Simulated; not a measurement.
## As started on an O site next to an O vacancy in monoclinic HfO2, 95 atoms, charge 0 (first site at 0.464, 0.419, 0.580 in fractions of the cell)

All numbers come from an electronic-structure code (PAW, plane waves, no spin–orbit coupling) at the single k point (¼, ¼, ¼) without its symmetry partners. The atoms were relaxed with PBEsol in a fixed cell; other functionals are single points on those atoms unless said otherwise. The valence top and gap of the host come from its small cell on a dense mesh, with the band extrema sought between the mesh points, lined up by the mean potential, PBEsol gap 3.97 eV, HSE06 gap 5.67 eV.

Cell: a = 10.192 Å, b = 10.353 Å, c = 10.541 Å, α = 90.00°, β = 99.61°, γ = 90.00°.

Nearest atoms after relaxation, from the placed atom (for vacancies from the middle of the vacant sites): Hf at 2.42 Å, Hf at 2.51 Å, Hf at 2.54 Å, O at 2.72 Å, O at 2.76 Å, O at 2.81 Å, O at 2.84 Å, Hf at 2.87 Å.

Chemical potentials μ are those of reference phases of the elements at zero temperature by the same functional (the usual solids, diamond for C, grey Sn, and the molecules H2, N2, O2, F2, Cl2, Br2 and S8).

| functional | E(defect) − E(host) − Σ nμ + q·E_VBM (eV) | monopole (eV) | alignment (eV) | formation energy at E_F = VBM (eV) | moment (μB) | wall time, shared host |
| --- | --- | --- | --- | --- | --- | --- |
| PBEsol | 14.10 | 0.00 | 0.00 | 14.10 | 1.0 | 15 s on NVIDIA GB200 (relaxation) |
| HSE06 | 14.56 | 0.00 | 0.00 | 14.56 | 1.0 | 100 s on NVIDIA GB200 |

HSE06 one-electron levels near the gap (the ten most localised at most), from the host's valence top:

```csv
level (eV),spin,filling,atoms sharing it,element of the atom with most weight
-0.18,up,1.00,16.3,O
-0.17,down,1.00,16.3,O
1.04,up,1.00,6.8,As
1.34,down,1.00,5.3,As
1.57,up,1.00,4.8,As
1.64,down,1.00,4.6,As
2.46,up,1.00,3.9,As
2.51,down,1.00,3.8,As
3.54,up,1.00,10.2,Hf
5.07,down,0.00,11.5,Hf
```

All elements are taken at their own reference at once; growth conditions shift these energies, within the limits that competing phases set.

One k point and a cell of this size can leave errors of several tenths of an eV in such numbers.
